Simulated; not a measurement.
All numbers below come from DFT PBE, scalar-relativistic, plane waves, PAW. Settings: cutoff 420 eV, Γ-centred meshes spaced at most about 0.3 Å⁻¹, and about 0.25 Å⁻¹ or finer for metals (2π included), Gaussian smearing. No spin polarisation.

These are static total energies at zero pressure.

Compare these two cells of Zr2BeMo3, each relaxed at this level.

A. Space group P-4m2 (No. 115), tetragonal, a = 3.233 Å, c = 10.015 Å. Around Zr lie 2 Be at 2.88 Å, 6 Mo at 2.88–2.99 Å, 4 Zr at 3.23 Å and 1 Mo at 3.32 Å; around Be lie 4 Mo at 2.29 Å and 4 Zr at 2.88 Å; Mo on a site of symmetry -4m2 is surrounded by 4 Be at 2.29 Å, 4 Zr at 2.88 Å and 4 Mo at 3.23 Å; around Mo on a site of symmetry 2mm lie 4 Mo at 2.68 Å, 4 Zr at 2.99 Å, 4 Mo at 3.23 Å and 1 Zr at 3.32 Å.

B. Space group P4mm (No. 99), tetragonal, a = 3.702 Å, c = 7.651 Å. Zr on its first site has 4 Mo at 2.74 Å, 1 Be at 2.98 Å, 4 Mo at 3.45 Å, 4 Zr at 3.48 Å and 4 Zr at 3.70 Å; Zr on its second site has 4 Be at 2.71 Å, 5 Mo at 3.07–3.09 Å, 4 Zr at 3.48 Å and 4 Zr at 3.70 Å; around Be lie 4 Mo at 2.55 Å, 4 Zr at 2.71 Å and 1 Zr at 2.98 Å; Mo on a site of symmetry 2mm is surrounded by 2 Be at 2.55 Å, 4 Mo at 2.62 Å, 2 Mo at 2.81 Å, 2 Zr at 3.07 Å and 2 Zr at 3.45 Å; around Mo on a site of symmetry 4mm lie 4 Zr at 2.74 Å, 4 Mo at 2.81 Å and 1 Zr at 3.09 Å.

Question: Which is lower in energy, and by how much?

Answer: B is lower, by 106 meV/atom. A has space group P-4m2 (No. 115), 17.4 Å³/atom and no gap on its mesh; B has space group P4mm (No. 99), 17.5 Å³/atom and no gap. Counting all near atoms (those within 1.25 times the shortest distance at each site; a plus sign parts nearer from farther groups; a slash parts the counts of unlike sites), A has Zr 13, Be 4, Mo 4/4+9 and B has Zr 5/4+5, Be 8+1, Mo 8+1/10. Even the lower one lies +0.13 eV/atom against the reference forms of the elements (uncorrected), so neither is stable at this level. Both come from invented guesses. The lowest form computed isn't among them: it has space group Amm2 (No. 38), 16.9 Å³/atom and lies 93 meV/atom below the best shown.

Cells relaxed within their symmetry can be saddle points. Some candidate types were left out of the draw beforehand, so a known form may be missing.
